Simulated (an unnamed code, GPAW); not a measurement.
# Cutoff, mesh and smearing for MgTe (110), 8 units, part 2 of 3

Wanted: a convergence study on the slab MgTe (110), 8 units. Where a layer proves gapped, the work function hangs on where the smearing puts the Fermi level, and the band edges take its place.

GPAW 26.7.0 and the unnamed code; unnamed-code plane waves; layer without images along its normal, relaxation of atoms and in-plane cell; PAW set soft_1 (the session's first sound run).

So far. Step 2 (Relaxation): The relaxation lowered the energy of the cell by 0.761 eV.

### Step 3. Plane waves, PBE

With the geometry fixed, the planar mean of the potential gives the vacuum level on each side.

This step: GPAW, PAW setups; slab in vacuum (GPAW 26.7.0).

The cell differs from the one that the last finished run ended in (c 55.577 → 34.533 Å).

Input file run.py:

```python
import json
import numpy as np
from ase import Atoms
from gpaw import GPAW, PW

slab = Atoms(
    ['Mg', 'Te', 'Mg', 'Te', 'Mg', 'Te', 'Mg', 'Te', 'Mg', 'Te', 'Mg', 'Te', 'Mg', 'Te', 'Mg', 'Te'],
    positions=[
        [2.29165, 3.64541, 9.75371],
        [0.00000, 4.94671, 9.00000],
        [0.00000, -0.09695, 11.37733],
        [2.29165, 1.54055, 11.54837],
        [2.29165, 3.16896, 13.85661],
        [0.00000, 4.81276, 13.75344],
        [0.00000, -0.08413, 16.07455],
        [2.29165, 1.54759, 16.14587],
        [2.29165, 3.16269, 18.45854],
        [0.00000, 4.79440, 18.38723],
        [-0.00000, -0.07786, 20.67648],
        [2.29165, 1.56594, 20.77966],
        [2.29165, 3.14987, 23.15577],
        [-0.00000, 4.78737, 22.98473],
        [0.00000, 0.39859, 24.77938],
        [2.29165, 1.69990, 25.53310]],
    cell=[[4.58331, 0.0, -0.0], [0.0, 6.49363, 0.0], [-0.0, 0.0, 34.5331]],
    pbc=[True, True, False])

slab.calc = GPAW(mode=PW(400), xc='PBE', kpts={'size': (6, 5, 1), 'gamma': True},
                 occupations={'name': 'fermi-dirac', 'width': 0.05}, nbands='200%',
                 convergence={'density': 1e-05}, maxiter=200,
                 poissonsolver={'dipolelayer': 'xy'},
                 symmetry={'tolerance': 1e-3}, txt='slab.txt')
result = {}
energy = slab.get_potential_energy()
fermi = slab.calc.get_fermi_level()
v = slab.calc.get_electrostatic_potential().mean((0, 1)) - fermi
n = slab.calc.get_pseudo_density().mean((0, 1))
L = slab.cell[2, 2]
z = np.arange(len(v)) * L / len(v)
low, high = slab.positions[:, 2].min(), slab.positions[:, 2].max()
below, above = np.interp([low - 6.8, high + 6.8], z, v)
slopes = [np.interp(x, z, np.gradient(v, z)) for x in (low - 6.8, high + 6.8)]
eps = np.array([[slab.calc.get_eigenvalues(k, s) for k in range(len(slab.calc.get_ibz_k_points()))]
                for s in range(slab.calc.get_number_of_spins())]) - fermi
top, bottom = eps[eps < 0].max(), eps[eps > 0].min()
dipole = slab.get_dipole_moment()[2]
print(f'energy {energy:.4f} eV, Fermi level {fermi:.4f} eV, dipole {dipole:.5f} e A')
print(f'potential 6.8 A off the faces, from the Fermi level: lower {below:.4f} eV, upper {above:.4f} eV')
print(f'slope of the potential there: lower {slopes[0]:.5f}, upper {slopes[1]:.5f} eV/A')
print(f'nearest levels on the mesh: {top:.4f} and {bottom:.4f} eV')
print('magnetic moment', round(slab.get_magnetic_moment(), 3))
result.update(energy=energy, fermi=fermi, dipole=dipole, below=below, above=above, slopes=slopes, edges=[top, bottom],
              z=z.tolist(), v=v.tolist(), n=n.tolist(), positions=slab.positions.tolist(),
              forces=slab.get_forces(apply_constraint=False).tolist(), moments=slab.get_magnetic_moments().tolist())
json.dump(result, open('result.json', 'w'))
```

The run is started by

```bash
$ OMP_NUM_THREADS=1 OPENBLAS_NUM_THREADS=1 python run.py
```

Output:

```text
energy -51.0105 eV, Fermi level -0.2446 eV, dipole -0.00393 e A
potential 6.8 A off the faces, from the Fermi level: lower 4.3973 eV, upper 4.3974 eV
slope of the potential there: lower 0.00009, upper -0.00009 eV/A
nearest levels on the mesh: -1.4096 and 1.0306 eV
magnetic moment 0.0
```

This step gave:

```
dipole along the normal                    : -0.003928 e·Å
levels nearest the Fermi level on the mesh : -1.410, 1.031 eV from the Fermi level
upper work function                        : 4.397 eV
lower work function                        : 4.397 eV
upper ionisation energy                    : 5.807 eV
```

The electrostatic potential energy of an electron (without an applied field's), less the Fermi level, planar mean oscillates, so the rows of the table below give means over windows of 2.27 Å about each position, cut where the curve ends. Its maxima inside the range that stand out by 2 % of the span (Å: eV): 10.4: -0.177, 12.6: 0.960, 15.0: 0.968, 17.3: 0.934, 19.5: 0.969, 21.9: 0.960, 24.2: -0.177. Its minima: 9.1: -6.64, 11.5: -9.27, 13.8: -9.22, 16.1: -9.26, 18.5: -9.26, 20.7: -9.22, 23.0: -9.27, 25.5: -6.64.

The electrostatic potential energy of an electron (without an applied field's), less the Fermi level, planar mean by z; means over each step:

| z (Å) | electrostatic potential energy of an electron (without an applied field's), less the Fermi level, planar mean (eV) |
| --- | --- |
| 1.14 | 4.40 |
| 3.41 | 4.40 |
| 5.68 | 4.39 |
| 7.95 | 1.10 |
| 10.22 | -3.24 |
| 12.49 | -3.41 |
| 14.76 | -3.17 |
| 17.03 | -3.39 |
| 19.30 | -3.21 |
| 21.57 | -3.40 |
| 23.84 | -3.85 |
| 26.11 | -0.977 |
| 28.38 | 4.36 |
| 30.65 | 4.40 |
| 32.92 | 4.40 |

The pseudo valence density, planar mean oscillates, so the rows of the table below give means over windows of 1 Å about each position, cut where the curve ends. Its maxima inside the range that stand out by 2 % of the span (Å: e/Å³): 8.4: 0.118, 9.7: 0.566, 11.4: 0.502, 13.8: 0.500, 16.0: 0.487, 18.6: 0.487, 20.7: 0.500, 23.1: 0.502, 24.8: 0.566, 26.1: 0.118. Its minima: 8.8: 0.0731, 10.6: 0.120, 12.7: 0.119, 14.9: 0.104, 17.3: 0.115, 19.6: 0.104, 21.8: 0.119, 24.0: 0.120, 25.7: 0.0731.

Pseudo valence density, planar mean against z; means over each step:

z (Å), pseudo valence density, planar mean (e/Å³) and a bar:
```
        5      0.000 
        6      0.000 
        7      0.006 #
        8      0.065 ######
        9      0.141 ############
       10      0.337 #############################
       11      0.300 ##########################
       12      0.207 ##################
       13      0.156 #############
       14      0.344 ##############################
       15      0.125 ###########
       16      0.350 ##############################
       17      0.146 ############
       18      0.264 #######################
       19      0.237 ####################
       20      0.189 ################
       21      0.307 ##########################
       22      0.134 ###########
       23      0.344 ##############################
       24      0.188 ################
       25      0.337 #############################
       26      0.094 ########
       27      0.025 ##
       28      0.002 
       29      0.000 
       30      0.000
```

The layer is gapped, so the Fermi level lies somewhere inside the gap, set by smearing and numerics, and these work functions are no property of the material; the band edges below the vacuum level are. The potential is flat to 9.0e-5 eV/Å where it is read, so the vacuum is wide enough. The geometry is the other program's minimum; here the largest force on a free atom is 0.0090 eV/Å.

### Step 4. Cutoff 200

The cutoff limits how sharply the smooth valence waves can vary, which tells mostly near the atoms.

run.py: that of step 3 with these lines changed.

```diff
@@ -27,3 +27,3 @@
 
-slab.calc = GPAW(mode=PW(400), xc='PBE', kpts={'size': (6, 5, 1), 'gamma': True},
+slab.calc = GPAW(mode=PW(200), xc='PBE', kpts={'size': (6, 5, 1), 'gamma': True},
                  occupations={'name': 'fermi-dirac', 'width': 0.05}, nbands='200%',
```

Output:

```text
energy -47.5250 eV, Fermi level -0.2416 eV, dipole -0.00391 e A
potential 6.8 A off the faces, from the Fermi level: lower 4.3948 eV, upper 4.3948 eV
slope of the potential there: lower 0.00009, upper -0.00009 eV/A
nearest levels on the mesh: -1.4061 and 1.0300 eV
magnetic moment 0.0
```

The run finished. A setting was moved off its sound value on purpose, so it serves as a test and not as the result.

The fault put into the input: a cutoff under that of the base run: the energy of the cell lies 3.5 eV from the base value, and the gap on the mesh is 2.44 eV against 2.44 (ecut = 200).

The two runs compared:

| quantity | this run | sound run | difference |
| --- | --- | --- | --- |
| dipole along the normal (e·Å) | -0.0039143 | -0.0039277 | 1.3e-5 |
| upper work function (eV) | 4.3948 | 4.3974 | -0.00261 |
| lower work function (eV) | 4.3948 | 4.3973 | -0.00253 |
| upper ionisation energy (eV) | 5.8009 | 5.8070 | -0.00615 |

### Step 5. Cutoff 300

The cutoff limits how sharply the smooth valence waves can vary, which tells mostly near the atoms.

run.py: that of step 4 with these lines changed.

```diff
@@ -27,3 +27,3 @@
 
-slab.calc = GPAW(mode=PW(200), xc='PBE', kpts={'size': (6, 5, 1), 'gamma': True},
+slab.calc = GPAW(mode=PW(300), xc='PBE', kpts={'size': (6, 5, 1), 'gamma': True},
                  occupations={'name': 'fermi-dirac', 'width': 0.05}, nbands='200%',
```

Output:

```text
energy -49.3904 eV, Fermi level -0.2277 eV, dipole -0.00392 e A
potential 6.8 A off the faces, from the Fermi level: lower 4.3811 eV, upper 4.3811 eV
slope of the potential there: lower 0.00005, upper -0.00005 eV/A
nearest levels on the mesh: -1.4244 and 1.0130 eV
magnetic moment 0.0
```

The run finished. A setting was moved off its sound value on purpose, so it serves as a test and not as the result.

The fault put into the input: a cutoff under that of the base run: the energy of the cell lies 1.6 eV from the base value, and the gap on the mesh is 2.44 eV against 2.44 (ecut = 300).

Side by side:

| quantity | this run | sound run | difference |
| --- | --- | --- | --- |
| dipole along the normal (e·Å) | -0.0039245 | -0.0039277 | 3.2e-6 |
| upper work function (eV) | 4.3811 | 4.3974 | -0.0162 |
| lower work function (eV) | 4.3811 | 4.3973 | -0.0162 |
| upper ionisation energy (eV) | 5.8055 | 5.8070 | -0.00148 |

### Step 6. Cutoff 700: ecut = 700

The cutoff limits how sharply the smooth valence waves can vary, which tells mostly near the atoms.

run.py: that of step 5 with these lines changed.

```diff
@@ -27,3 +27,3 @@
 
-slab.calc = GPAW(mode=PW(300), xc='PBE', kpts={'size': (6, 5, 1), 'gamma': True},
+slab.calc = GPAW(mode=PW(700), xc='PBE', kpts={'size': (6, 5, 1), 'gamma': True},
                  occupations={'name': 'fermi-dirac', 'width': 0.05}, nbands='200%',
```

Output:

```text
energy -51.5280 eV, Fermi level -0.2566 eV, dipole -0.00393 e A
potential 6.8 A off the faces, from the Fermi level: lower 4.4088 eV, upper 4.4089 eV
slope of the potential there: lower 0.00011, upper -0.00011 eV/A
nearest levels on the mesh: -1.3986 and 1.0426 eV
magnetic moment 0.0
```

Numbers from this step:

- dipole along the normal: -0.003925 e·Å
- levels nearest the Fermi level on the mesh: -1.399, 1.043 eV from the Fermi level
- upper work function: 4.409 eV
- lower work function: 4.409 eV
- upper ionisation energy: 5.808 eV

The electrostatic potential energy of an electron (without an applied field's), less the Fermi level, planar mean oscillates, so the rows of the table below give means over windows of 2.32 Å about each position, cut where the curve ends. Its maxima inside the range that stand out by 2 % of the span (Å: eV): 10.4: -0.155, 12.7: 0.934, 14.9: 1.00, 17.3: 0.946, 19.6: 1.00, 21.9: 0.974, 24.2: -0.215. Its minima: 9.1: -6.59, 11.5: -9.34, 13.7: -9.19, 16.1: -9.30, 18.5: -9.20, 20.7: -9.17, 23.0: -9.34, 25.5: -6.60.

The electrostatic potential energy of an electron (without an applied field's), less the Fermi level, planar mean by z; means over each step:

| z (Å) | electrostatic potential energy of an electron (without an applied field's), less the Fermi level, planar mean (eV) |
| --- | --- |
| 1.16 | 4.41 |
| 3.48 | 4.41 |
| 5.80 | 4.39 |
| 8.12 | 0.270 |
| 10.44 | -3.59 |
| 12.76 | -3.50 |
| 15.08 | -3.25 |
| 17.40 | -3.49 |
| 19.72 | -3.25 |
| 22.04 | -3.50 |
| 24.36 | -3.29 |
| 26.68 | 1.49 |
| 29.00 | 4.40 |
| 31.32 | 4.41 |
| 33.64 | 4.41 |

The pseudo valence density, planar mean oscillates, so the rows of the table below give means over windows of 1 Å about each position, cut where the curve ends. Its maxima inside the range that stand out by 2 % of the span (Å: e/Å³): 8.5: 0.121, 9.8: 0.569, 11.4: 0.533, 13.9: 0.512, 16.0: 0.495, 18.5: 0.495, 20.6: 0.512, 23.2: 0.533, 24.8: 0.569, 26.1: 0.121. Its minima: 9.0: 0.0624, 10.6: 0.118, 12.6: 0.118, 15.0: 0.105, 17.3: 0.115, 19.5: 0.105, 21.9: 0.118, 24.0: 0.118, 25.6: 0.0624.

Pseudo valence density, planar mean against z; means over each step:

| z (Å) | pseudo valence density, planar mean (e/Å³) |
| --- | --- |
| 5 | 2.7e-5 |
| 6 | 4.1e-4 |
| 7 | 0.00626 |
| 8 | 0.0653 |
| 9 | 0.142 |
| 10 | 0.336 |
| 11 | 0.305 |
| 12 | 0.203 |
| 13 | 0.154 |
| 14 | 0.347 |
| 15 | 0.123 |
| 16 | 0.354 |
| 17 | 0.143 |
| 18 | 0.264 |
| 19 | 0.237 |
| 20 | 0.189 |
| 21 | 0.308 |
| 22 | 0.133 |
| 23 | 0.348 |
| 24 | 0.180 |
| 25 | 0.342 |
| 26 | 0.0942 |
| 27 | 0.0250 |
| 28 | 0.00175 |
| 29 | 1.1e-4 |
| 30 | 7.3e-6 |

The highest filled level lies 1.40 eV under the Fermi level, so the ionisation energy from the upper face is 4.409 + 1.40 = 5.808 eV, against 5.807 eV in the base run.

### Step 7. K mesh 2×2

The mesh in the plane samples the bands: a metal's Fermi level needs it dense, and band edges must lie on it.

run.py: that of step 6 with these lines changed.

```diff
@@ -27,3 +27,3 @@
 
-slab.calc = GPAW(mode=PW(700), xc='PBE', kpts={'size': (6, 5, 1), 'gamma': True},
+slab.calc = GPAW(mode=PW(400), xc='PBE', kpts={'size': (2, 2, 1), 'gamma': True},
                  occupations={'name': 'fermi-dirac', 'width': 0.05}, nbands='200%',
```

Output:

```text
energy -49.7679 eV, Fermi level -0.3000 eV, dipole -0.00392 e A
potential 6.8 A off the faces, from the Fermi level: lower 4.4391 eV, upper 4.4392 eV
slope of the potential there: lower 0.00009, upper -0.00009 eV/A
nearest levels on the mesh: -1.3025 and 1.1229 eV
magnetic moment 0.0
```

The run finished with changed settings (kpts = [2, 2]); it serves as a test.

Side by side:

| quantity | this run | sound run | difference |
| --- | --- | --- | --- |
| dipole along the normal (e·Å) | -0.0039217 | -0.0039277 | 6.0e-6 |
| upper work function (eV) | 4.4392 | 4.3974 | 0.0418 |
| lower work function (eV) | 4.4391 | 4.3973 | 0.0418 |
| upper ionisation energy (eV) | 5.7417 | 5.8070 | -0.0653 |

The two runs differ clearly in the upper ionisation energy: 5.74 eV against 5.81 eV.

### Step 8. K mesh 4×3

The mesh in the plane samples the bands: a metal's Fermi level needs it dense, and band edges must lie on it.

run.py: that of step 7 with these lines changed.

```diff
@@ -27,3 +27,3 @@
 
-slab.calc = GPAW(mode=PW(400), xc='PBE', kpts={'size': (2, 2, 1), 'gamma': True},
+slab.calc = GPAW(mode=PW(400), xc='PBE', kpts={'size': (4, 3, 1), 'gamma': True},
                  occupations={'name': 'fermi-dirac', 'width': 0.05}, nbands='200%',
```

Output:

```text
energy -50.9700 eV, Fermi level -0.2723 eV, dipole -0.00393 e A
potential 6.8 A off the faces, from the Fermi level: lower 4.4239 eV, upper 4.4240 eV
slope of the potential there: lower 0.00009, upper -0.00009 eV/A
nearest levels on the mesh: -1.3779 and 1.0610 eV
magnetic moment 0.0
```

The run finished with changed settings (kpts = [4, 3]); it serves as a test.

Side by side:

| quantity | this run | sound run | difference |
| --- | --- | --- | --- |
| dipole along the normal (e·Å) | -0.0039268 | -0.0039277 | 8.2e-7 |
| upper work function (eV) | 4.4240 | 4.3974 | 0.0266 |
| lower work function (eV) | 4.4239 | 4.3973 | 0.0266 |
| upper ionisation energy (eV) | 5.8019 | 5.8070 | -0.00511 |

### Step 9. K mesh 9×8: kpts = [9, 8]

The mesh in the plane samples the bands: a metal's Fermi level needs it dense, and band edges must lie on it.

run.py: that of step 8 with these lines changed.

```diff
@@ -27,3 +27,3 @@
 
-slab.calc = GPAW(mode=PW(400), xc='PBE', kpts={'size': (4, 3, 1), 'gamma': True},
+slab.calc = GPAW(mode=PW(400), xc='PBE', kpts={'size': (9, 8, 1), 'gamma': True},
                  occupations={'name': 'fermi-dirac', 'width': 0.05}, nbands='200%',
```

Output:

```text
energy -51.0131 eV, Fermi level -0.2313 eV, dipole -0.00393 e A
potential 6.8 A off the faces, from the Fermi level: lower 4.3842 eV, upper 4.3843 eV
slope of the potential there: lower 0.00009, upper -0.00009 eV/A
nearest levels on the mesh: -1.4233 and 1.0171 eV
magnetic moment 0.0
```

Numbers from this step:

| Quantity | Value |
| --- | --- |
| levels nearest the Fermi level on the mesh | -1.423, 1.017 eV from the Fermi level |
| upper work function | 4.384 eV |
| lower work function | 4.384 eV |

The electrostatic potential energy of an electron (without an applied field's), less the Fermi level, planar mean oscillates, so the rows of the table below give means over windows of 2.27 Å about each position, cut where the curve ends. Its maxima inside the range that stand out by 2 % of the span (Å: eV): 10.4: -0.190, 12.6: 0.946, 15.0: 0.955, 17.3: 0.921, 19.5: 0.955, 21.9: 0.946, 24.2: -0.190. Its minima: 9.1: -6.66, 11.5: -9.29, 13.8: -9.23, 16.1: -9.27, 18.5: -9.27, 20.7: -9.23, 23.0: -9.29, 25.5: -6.66.

Table of electrostatic potential energy of an electron (without an applied field's), less the Fermi level, planar mean by z; means over each step:

| z (Å) | electrostatic potential energy of an electron (without an applied field's), less the Fermi level, planar mean (eV) |
| --- | --- |
| 1.14 | 4.38 |
| 3.41 | 4.38 |
| 5.68 | 4.37 |
| 7.95 | 1.08 |
| 10.22 | -3.25 |
| 12.49 | -3.43 |
| 14.76 | -3.18 |
| 17.03 | -3.41 |
| 19.30 | -3.23 |
| 21.57 | -3.41 |
| 23.84 | -3.87 |
| 26.11 | -0.990 |
| 28.38 | 4.34 |
| 30.65 | 4.38 |
| 32.92 | 4.38 |

The highest filled level lies 1.42 eV under the Fermi level, so the ionisation energy from the upper face is 4.384 + 1.42 = 5.808 eV, against 5.807 eV in the base run.

### Step 10. Scheme Methfessel-Paxton of order 0 (Gaussian), smearing 0.2

Smearing changes the occupations near the Fermi level, and with them the level itself. Smearing helps the SCF of a metal converge, but it blurs occupations at band edges near the Fermi level.

run.py: that of step 9 with these lines changed.

```diff
@@ -27,4 +27,4 @@
 
-slab.calc = GPAW(mode=PW(400), xc='PBE', kpts={'size': (9, 8, 1), 'gamma': True},
-                 occupations={'name': 'fermi-dirac', 'width': 0.05}, nbands='200%',
+slab.calc = GPAW(mode=PW(400), xc='PBE', kpts={'size': (6, 5, 1), 'gamma': True},
+                 occupations={'name': 'methfessel-paxton', 'width': 0.2}, nbands='200%',
                  convergence={'density': 1e-05}, maxiter=200,
```

Output:

```text
energy -51.0105 eV, Fermi level -0.3884 eV, dipole -0.00393 e A
potential 6.8 A off the faces, from the Fermi level: lower 4.5411 eV, upper 4.5412 eV
slope of the potential there: lower 0.00009, upper -0.00009 eV/A
nearest levels on the mesh: -1.2658 and 1.1744 eV
magnetic moment 0.0
```

This step gave:

```yaml
dipole_along_the_normal: -0.003928 e·Å
levels_nearest_the_fermi_level_on_the_mesh: -1.266, 1.174 eV from the Fermi level
upper_work_function: 4.541 eV
lower_work_function: 4.541 eV
upper_ionisation_energy: 5.807 eV
```

(Part 2 of 3 ends here.)

[Logs are printed without paths, hosts, clocks, repeated set-up lines and the standing remarks that a program may print on its own settings, such as how far it seeks lower states.]

[Hosts, paths, dates, database ids (printed as entryN), source tags and the programs' standing remarks are cut or masked in the printed files.]
